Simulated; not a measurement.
# Mo2C: the cost of one run

Program: an electronic-structure code. Level of theory: DFT PBE+D3(BJ), scalar-relativistic, plane waves, PAW. These are calculated values, not measurements.

20 further runs of the same task are left out: 20 set aside as unsound or not needed.

### 1 Starting point

The structure is trigonal, space group P-3m1 (No. 164). The conventional cell has a = 2.653 Å, b = 2.653 Å, c = 30.000 Å, α = 90.00°, β = 90.00°, γ = 120.00°. Around Mo (site symmetry 3m) lie 3 C at 1.91 Å. Around C (site symmetry -3m) lie 6 Mo at 1.91 Å.

Structure file:

```xyz
3
Lattice="2.6530 0.0000 0.0000 -1.3265 2.2976 0.0000 0.0000 0.0000 30.0000" Properties=species:S:1:pos:R:3 pbc="T T T"
Mo    0.0000    1.5317   16.1420
Mo    1.3265    0.7659   13.8580
C     0.0000    0.0000   15.0000
```

This is the geometry of the first run shown, built on a cell relaxed beforehand with the same method.

### 2 The scan

Atoms count from 1 in the order of the input.

The lattice constant and the thickness of a sheet are varied, nothing relaxed.

- lattice constant a of the sheet (both vectors scaled alike): 7 values from 2.653 to 3.114 Å
- thickness: height of Mo1 above Mo2, all heights scaled alike: 7 values from 2.284 to 2.814 Å

Nothing else is relaxed. Points are written as (first, second).

### 3 Point (2.653 Å, 2.284 Å)

The sheet is isolated along c: the input cuts the Coulomb interaction between periodic copies.

File input.yaml:

```yaml
crystal:
  lattice:
    - [2.653, 0.0, 0.0]
    - [-1.3265, 2.2975653962, 0.0]
    - [0.0, 0.0, 30.0]
  atoms:
    - { symbol: Mo, position: [0.3333333333, 0.6666666667, 0.5380666667] }
    - { symbol: Mo, position: [0.6666666667, 0.3333333333, 0.4619333333] }
    - { symbol: C, position: [0.0, 0.0, 0.5] }
  periodic: [true, true, false]
basis:
  ecutwfc: 420
kpoints:
  mp_grid: { grid: [18, 18, 1] }
hamiltonian:
  xc: pbe
  dispersion: d3bj
scf:
  occupations: { method: gaussian, width: 0.1 }
output:
  forces: true
  stress: true
  eigenvalues: true
```

The run is started by

```bash
dft run input.yaml --threads 1 --pin off --max-ram 3072MiB --backend cpu --events-out ev --progress --plain --runs-dir out
```

Q: Estimate wall time and peak memory on 1 thread of Intel Xeon Platinum 8124M at 3.00GHz (Skylake/Cascade Lake), shared host.

About 6.8 s, with a peak of 0.47 GiB.
